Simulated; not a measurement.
Theory: DFT PBE, scalar-relativistic, plane waves, PAW. All cells share a 420 eV cutoff and Γ-centred k meshes spaced at most about 0.3 Å⁻¹ (about 0.25 or finer for metals, 2π included). No spin polarisation.

All energies are static (0 K, no zero-point motion).

Two forms of Te₅W were relaxed alike.

A.

```xyz
6
Lattice="5.4965 0.0000 0.0000 -2.7482 4.7601 0.0000 0.0000 0.0000 6.0283" Properties=species:S:1:pos:R:3 pbc="T T T"
Te    0.0000    3.1734    0.0000
Te    2.7482    1.5867    0.0000
Te    0.0000    3.1734    3.0142
Te    2.7482    1.5867    3.0142
Te    0.0000    0.0000    0.0000
W     0.0000    0.0000    3.0142
```

B.

```xyz
6
Lattice="8.3938 0.0000 0.0000 -4.1969 7.2692 0.0000 0.0000 0.0000 3.2668" Properties=species:S:1:pos:R:3 pbc="T T T"
Te    6.2312    0.0000    1.6334
Te   -3.1156    5.3964    1.6334
Te    1.0813    1.8728    1.6334
Te    0.0000    4.8461    0.0000
Te    4.1969    2.4231    0.0000
W     0.0000    0.0000    0.0000
```

Question: Which is lower in energy, and by how much?

Answer: B is lower, by 0.40 eV/atom. A has space group P6/mmm (No. 191), 26.3 Å³/atom and no gap on its mesh; B has space group P-62m (No. 189), 33.2 Å³/atom and no gap. Counting Te atoms around W (those within 1.25 times the shortest such distance or 1.15 times the sum of covalent radii), A has W 8 and B has W 6. A holds Te–Te bonds in all directions (shortest 3.01 Å); in B the shortest Te–Te distance is 3.27 Å, near bonding range too. Even the lower one lies +0.33 eV/atom against the reference forms of the elements (uncorrected), so neither is stable at this level. In A, around Te on a site of symmetry -6m2 lie 8 Te at 3.01–3.17 Å; Te on a second site of symmetry -6m2 has 5 Te at 3.01–3.17 Å and 3 W at 3.17 Å; around W lie 8 Te at 3.01–3.17 Å; 1 more site not described. In B, Te on a site of symmetry m2m is surrounded by 2 W at 2.71 Å, 2 Te at 3.27 Å and 6 Te at 3.56–3.75 Å; Te on a site of symmetry -6 is surrounded by 2 Te at 3.27 Å and 6 Te at 3.56 Å; W has 6 Te at 2.71 Å and 2 W at 3.27 Å. Both come from invented guesses.

No dispersion correction is applied, so the spacing and binding between layers, chains or molecules are poorly described (P-62m), and this can change margins and order among such cells. Spin–orbit coupling, which can matter for Te and W, is left out. Cells relaxed within their symmetry can be saddle points.

B's advantage most likely comes from its W–Te bonding. Its coordinates place W in a trigonal prism of Te at 2.71 Å, a normal covalent distance that allows strong overlap of W 5d with Te 5p. In A, W merely replaces Te in a simple hexagonal packing, and its eight contacts at 3.01–3.17 Å are all stretched. The higher count therefore doesn't mean stronger bonding, and A's denser packing doesn't make up for the loss.

B still lies above the elements, probably because much of its Te is poorly bonded. Elemental Te has short two-centre bonds within helical chains, whereas the Te outside the prisms in B forms straight, evenly spaced rows at 3.27 Å, where any bonding is weak and delocalised. Such rows, with partly filled p bands, are prone to pairing or bending, but the single repeat along the axis rules out pairing. The ordering therefore supports a preference for compact W–Te prisms over this close packing, not B as the best arrangement at this composition.
